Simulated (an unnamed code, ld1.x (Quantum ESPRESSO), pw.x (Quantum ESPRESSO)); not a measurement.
## pw.x on fcc Al: one setting changed

Potential: norm-conserving Troullier–Martins (Kleinman–Bylander form), ld1.x (Quantum ESPRESSO) 7.5, LDA (PW92); core [Ne], reference 3s2 3p1; waves: 3s (bound): rc 2.15 bohr; 3d channel at -0.1 Ry: rc 2.90 bohr; 3p (bound): rc 2.70 bohr; local part: the p channel; core correction: Bessel-smoothed model core inside 1.50 bohr.

The reference run (k-mesh 14³, cutoffs 50/200 Ry, Fermi–Dirac 0.01 Ry, mixing_beta 0.4, conv_thr 1e-9, no spin) gives -0.70 GPa at 15.842 Å³/atom, where all-electron LAPW gives -0.23 GPa. This run, with its own iteration cap, changes electron_maxstep to 6, a wrong or extreme entry chosen on purpose.

```
&control
  calculation='scf', prefix='x', pseudo_dir='./', outdir='./tmp', tstress=.true., disk_io='none'
/
&system
  ibrav=0, nat=1, ntyp=1, ecutwfc=50, ecutrho=200, nbnd=8,
  occupations='smearing', smearing='fd', degauss=0.01
/
&electrons
  conv_thr=1e-09, mixing_beta=0.4, electron_maxstep=6
/
ATOMIC_SPECIES
Al 1.0 Al.UPF
CELL_PARAMETERS angstrom
  0.00000000 1.99339488 1.99339488
  1.99339488 0.00000000 1.99339488
  1.99339488 1.99339488 0.00000000
ATOMIC_POSITIONS crystal
Al 0.0000 0.0000 0.0000
K_POINTS automatic
14 14 14 0 0 0
```

```bash
pw.x < Al.scf.in > Al.scf.out
```

Task: How does the run end?

Result: It converges in 6 iterations; the free energy moves by +0.0 meV/atom and the pressure by +0.00 GPa. The result is that of the reference run.

```
Message from routine setup:
     using ibrav=0 with symmetry is DISCOURAGED, use correct ibrav instead
     lattice parameter (alat)  =       5.3273  a.u.
     unit-cell volume          =     106.9071 (a.u.)^3
     number of electrons       =         3.00
     number of Kohn-Sham states=            8
     kinetic-energy cutoff     =      50.0000  Ry
     charge density cutoff     =     200.0000  Ry
     scf convergence threshold =      1.0E-09
     Exchange-correlation= PW
     number of k points=   104  Fermi-Dirac smearing, width (Ry)=  0.0100
     iteration #  1     ecut=    50.00 Ry     beta= 0.40
     total energy              =      -6.88724212 Ry
     estimated scf accuracy    <       0.00611746 Ry
     iteration #  2     ecut=    50.00 Ry     beta= 0.40
     total energy              =      -6.88633668 Ry
     estimated scf accuracy    <       0.00197132 Ry
     iteration #  3     ecut=    50.00 Ry     beta= 0.40
     total energy              =      -6.88641258 Ry
     estimated scf accuracy    <       0.00000342 Ry
     iteration #  4     ecut=    50.00 Ry     beta= 0.40
     total energy              =      -6.88641398 Ry
     estimated scf accuracy    <       0.00000003 Ry
     iteration #  5     ecut=    50.00 Ry     beta= 0.40
     total energy              =      -6.88641399 Ry
     estimated scf accuracy    <          6.3E-09 Ry
     iteration #  6     ecut=    50.00 Ry     beta= 0.40
     the Fermi energy is     8.1228 ev
!    total energy              =      -6.88641399 Ry
     estimated scf accuracy    <          1.3E-10 Ry
     smearing contrib. (-TS)   =      -0.00200891 Ry
     The total energy is F=E-TS. E is the sum of the following terms:
     one-electron contribution =       3.04205509 Ry
     hartree contribution      =       0.00751947 Ry
     xc contribution           =      -4.45693113 Ry
     ewald contribution        =      -5.47704851 Ry
     convergence has been achieved in   6 iterations
          total   stress  (Ry/bohr**3)                   (kbar)     P=       -7.05
     Message from routine punch:
     Nothing written, as per user request (disk_io='none')
```

The run took about 5.2 s on one core of a shared host (Intel(R) Xeon(R) Platinum 8375C CPU @ 2.90GHz, 96 threads, 744 GiB, load 45).
